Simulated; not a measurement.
This input for PbCl₂ in the MoSi2-type structure was spoiled on purpose:

```yaml
crystal:
  lattice:
    - [-1.8450215656, 1.8450215656, 6.7997219088]
    - [1.8450215656, -1.8450215656, 6.7997219088]
    - [1.8450215656, 1.8450215656, -6.7997219088]
  atoms:
    - { symbol: Pb, position: [0.0, 0.0, 0.0] }
    - { symbol: Cl, position: [0.3799343622, 0.3799343622, 0.0] }
    - { symbol: Cl, position: [0.6200656378, 0.6200656378, 0.0] }
basis:
  ecutwfc: 420
  ecutrho_ratio: 4
kpoints:
  mp_grid: { grid: [14, 14, 14] }
hamiltonian:
  xc: pbe
  hubbard: { sites: [{ species: Pb, l: p, u_eff: 40.0 }] }
scf:
  occupations: { method: gaussian, width: 0.05 }
  max_iter: 80
output:
  forces: true
  stress: true
```

Launched as:
```sh
dft run input.yaml --threads 2 --pin off --max-ram 2662MiB --backend cpu --events-out ev --progress --plain --runs-dir out
```

Task: What is wrong with it?

Result: An enormous U. Against the sound input: hamiltonian.hubbard: {"sites": [{"species": "Pb", "l": "p", "u_eff": 40.0}]} (the cap on iterations is only a precaution).

What the program printed:

SCF trace (energy estimate counted from the last row):
| iteration | ΔE (eV) | density residual (eV) |
| --- | --- | --- |
| 1 | 8.538 | 2.77e0 |
| 2 | 2.963 | 1.07e0 |
| 3 | 0.034 | 3.54e-2 |
| 4 | 1.0e-03 | 6.28e-3 |
| 5 | 4.1e-04 | 5.89e-4 |
| 6 | 9.0e-06 | 4.00e-5 |
| 7 | 2.0e-06 | 1.44e-6 |
| 8 | 0.000 | 6.47e-7 |
| 9 | 0.000 | 4.65e-8 |

```
SCF 1 converged in 9 iterations: F = -14058.665748 eV  dr2 = 4.65e-8
SCF converged after 9 iterations
Free energy (F): -14058.665748 eV
E sigma→0 (E₀):  -14058.665748 eV
Fermi energy:    7.037297 eV
--- Forces (eV/Å), atoms counted from 1 ---
  atom   1  Pb     0.00000000     0.00000000     0.00000000
  atom   2  Cl     0.00000000     0.00000000    -1.54082966
  atom   3  Cl     0.00000000     0.00000000     1.54082966
--- Stress (GPa, compression-positive) ---
       22.983654       0.000000       0.000000
        0.000000      22.983654       0.000000
        0.000000       0.000000       9.128951
  P = ⅓ Tr σ = 18.3654 GPa (183.654 kbar)
```

The run converged all the same; its pressure of 18 GPa shows the fault against the sound run's. Run time: 12 s on 2 threads of Arm Neoverse V2 (shared host), peak memory 0.81 GiB. The run before the change (PBE, 420 eV, 14×14×14 mesh) gave:

```tsv
run	P (GPa)	gap on the mesh (eV)	cell moment (μB)	largest force component (eV/Å)
sound	0.0	3.09	–	0.000
spoiled	18.4	6.21	–	1.541
```

This is a trial structure; measured cells of the compound in the Crystallography Open Database are in space group Pnma.

Of that run: Semilocal functionals underestimate band gaps, commonly by a third or more. The structure is layered, and this functional has no dispersion term, so the layers' spacing is poorly fixed, often too long, and so is what hangs on it.
